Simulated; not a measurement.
Runs of the program on Ga. It takes space group Pm-3m (No. 221, cubic). The conventional cell has a = 2.716 Å, b = 2.716 Å, c = 2.716 Å, α = 90.00°, β = 90.00°, γ = 90.00°. Ga (site symmetry m-3m) has 6 Ga at 2.72 Å as nearest neighbours. The cell was built by a generator and needn't be a form met in nature.

```csv
task,level,cell,smearing,gap on the mesh (eV),pressure (GPa),relaxed volume (Å³/atom)
single point,PBE,as given,gaussian 0.024 eV,none,0.5,-
relaxation of cell and atoms,RPBE+D4,relaxed,fermi-dirac 0.05 eV,none,0.0,(a)
single point,PBE,as given,gaussian 0.025 eV,none,0.5,-
relaxation of cell and atoms,PBE+D3(BJ),relaxed,fermi-dirac 0.05 eV,none,0.0,19.04
relaxation of cell and atoms,RPBE+D3(BJ),relaxed,fermi-dirac 0.05 eV,none,0.0,15.74
```

Alike in all rows: potentials or basis built-in PAW; no spin polarisation; k mesh 10 × 10 × 10; cutoff (eV) 420.

Problem. Estimate the missing entries.

Solution. (a) 18.24.

Caveats: the plane-wave basis is chosen anew once the cell has moved, so the energies of steps on either side of that aren't comparable (some runs); pairwise dispersion overbinds metals, which lowers pressure and volume (some runs); the PAW data sets come from PBE, with cores solved anew for the run's functional, which leaves a small shift of forces and pressure (some runs); the volume moved by over 15 % (some runs).

A k mesh can miss the band edges, and the runs leave out spin-orbit coupling on Ga.

A gap of «none» marks a metal or a gap under the smearing width.

Wall-clock times: PBE single point (2 runs), 0.71 to 1 s each; PBE+D3(BJ) cell relaxation, 3.6 s; RPBE+D3(BJ) cell relaxation, 4.1 s; RPBE+D4 cell relaxation, 4.3 s. They ran on 2 threads of Arm Neoverse V1. Launch command: `dft run input.yaml --threads 2 --pin off --max-ram 5632MiB --backend cpu --events-out ev --progress --plain --runs-dir out`. The times give a sense of scale, and aren't a controlled comparison. The hosts were shared with other jobs. The program was a development build.
